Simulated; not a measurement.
MgBr2 in the CdI2 structure, relaxed with r2SCAN+rVV10 in a PAW code. Space group P-3m1 (No. 164), trigonal; a = 3.827 Å, c = 6.269 Å in the conventional setting, 26.51 Å³ an atom. Mg has 6 Br at 2.67 Å; Br has 3 Mg at 2.67 Å.

The axes x, y and z are those of this cell:
```
Mg Br
1.0
     3.82742    0.00000    0.00000
    -1.91371    3.31464    0.00000
     0.00000    0.00000    6.26934
Mg Br
1 2
Direct
  0.00000 0.00000 0.00000
  0.33333 0.66667 0.23923
  0.66667 0.33333 0.76077
```

Unstrained: With PBE the gap is 4.363 eV and direct, at Γ. r2SCAN gives a direct gap of 5.203 eV at Γ. With HSE06 the gap is 5.584 eV and direct, at Γ. Meshes: PBE 12×12×4, r2SCAN 12×12×4, HSE06 6×6×4. Strains are changes of length per length, and xy shears are angles. After each strain the atoms were relaxed again with r2SCAN+rVV10 within the symmetry that the strain leaves, so tilts or polar shifts that break it weren't tested; points keep the names that they have in the unstrained zone. The values are computed, spin-unpolarised, and not measurements.

Problem. Apply biaxial +4.62 % in x and y, z held. How far does the gap move, against the unstrained cell?

Solution. PBE: the gap goes from 4.363 to 3.854 eV (-0.509 eV). r2SCAN: the gap goes from 5.203 to 4.649 eV (-0.554 eV). HSE06: the gap goes from 5.584 to 5.046 eV (-0.538 eV).

Problem. Apply xy shear, engineering strain (angle) +4.02 %. How far does the gap move, against the unstrained cell?

Solution. PBE: the gap goes from 4.363 to 4.339 eV (-0.024 eV). r2SCAN: the gap goes from 5.203 to 5.178 eV (-0.025 eV). HSE06: the gap goes from 5.584 to 5.558 eV (-0.026 eV).

Problem. Estimate what isotropic +5.8 % on every length does to the gap.

Solution. PBE: the gap goes from 4.363 to 3.924 eV (-0.439 eV); least and direct gap lie within 0.04 eV, so its kind isn't settled. r2SCAN: the gap goes from 5.203 to 4.712 eV (-0.491 eV); least and direct gap lie within 0.04 eV, so its kind isn't settled. HSE06: the gap goes from 5.584 to 5.124 eV (-0.460 eV).

The runs are scalar-relativistic, without spin-orbit coupling.

The meshes of the hybrids are coarse, so their gaps aren't converged to the digits shown.

Wall time of the runs with 3 atoms in the input: PBE single point (4 runs), 1.4 to 4.7 s each; r2SCAN single point (4 runs), 3.9 to 12 s each; HSE06 single point (4 runs), 32 s to 2.2 min each. They ran on 2 to 4 threads (processor not recorded). The times give a sense of scale, and aren't a controlled comparison. The program was a development build.
